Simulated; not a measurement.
Theory: DFT PBE, scalar-relativistic, plane waves, PAW. Cutoff 420 eV, Γ-centred meshes of about 0.25 Å⁻¹ or finer for metals and 0.3 Å⁻¹ for insulators (2π included), Gaussian smearing. No spin polarisation.

These are static total energies at zero pressure.

Compare these two cells of Be3ZnSe, each relaxed at this level.

A.

```yaml
crystal:
  lattice:
    - [-1.72927, 1.72927, 5.65721]
    - [1.72927, -1.72927, 5.65721]
    - [1.72927, 1.72927, -5.65721]
  atoms:
    - { symbol: Be, position: [0.73008, 0.23008, 0.50000] }
    - { symbol: Be, position: [0.23008, 0.73008, 0.50000] }
    - { symbol: Be, position: [0.60167, 0.60167, 0.00000] }
    - { symbol: Zn, position: [0.07504, 0.07504, 0.00000] }
    - { symbol: Se, position: [0.36312, 0.36312, 0.00000] }
```

B.

```yaml
crystal:
  lattice:
    - [3.79682, 0.00000, 0.00000]
    - [0.00000, 5.76177, 0.00000]
    - [0.00000, 0.00000, 6.44580]
  atoms:
    - { symbol: Be, position: [0.00000, 0.19770, 0.41257] }
    - { symbol: Be, position: [0.00000, 0.80230, 0.41257] }
    - { symbol: Be, position: [0.50000, 0.30230, 0.58744] }
    - { symbol: Be, position: [0.50000, 0.69770, 0.58744] }
    - { symbol: Be, position: [0.50000, 0.00000, 0.39818] }
    - { symbol: Be, position: [0.00000, 0.50000, 0.60182] }
    - { symbol: Zn, position: [0.00000, 0.00000, 0.09291] }
    - { symbol: Zn, position: [0.50000, 0.50000, 0.90709] }
    - { symbol: Se, position: [0.50000, 0.00000, 0.84612] }
    - { symbol: Se, position: [0.00000, 0.50000, 0.15388] }
```

**Question.** Which would you expect to be lower, and how large is the difference?

**Answer.** B is lower, by 13 meV/atom. A has space group I4mm (No. 107), 13.5 Å³/atom and no gap on its mesh; B has space group Pmmn (No. 59), 14.1 Å³/atom and no gap. Counting Be or Zn atoms around Se (for each partner element, those within 1.25 times its shortest distance or 1.15 times the sum of covalent radii, where it is the nearest in units of that sum or under 1.3; a plus sign parts groups by distance over the sum of covalent radii), A has Se 4+1 and B has Se 7. The lower one is the more open, so pressure narrows the difference. Even the lower one lies +0.08 eV/atom against the reference forms of the elements (uncorrected), so neither is stable at this level. Both come from trial cells of a structure search, whose lowest cell (P3m1, 13.9 Å³/atom) lies 155 meV/atom below the lower of the two.

The k mesh leaves some 4 meV/atom of noise in the energy of each metallic cell. Cells relaxed within their symmetry can be saddle points. Some structure types and database cells were kept out of the candidates from the start, so a known form may be missing.

Cost: 3 of the runs behind this (PBE cell relaxation; inputs of 5 to 10 atoms) took 3.9 to 7.8 min of wall time each, on one thread of AMD EPYC 7R43 (Zen 3). Launch command: `dft run input.yaml --threads 1 --pin off --max-ram 2560MiB --backend cpu --events-out ev --progress --plain --runs-dir out`. The hosts were shared, and the program was a development build.
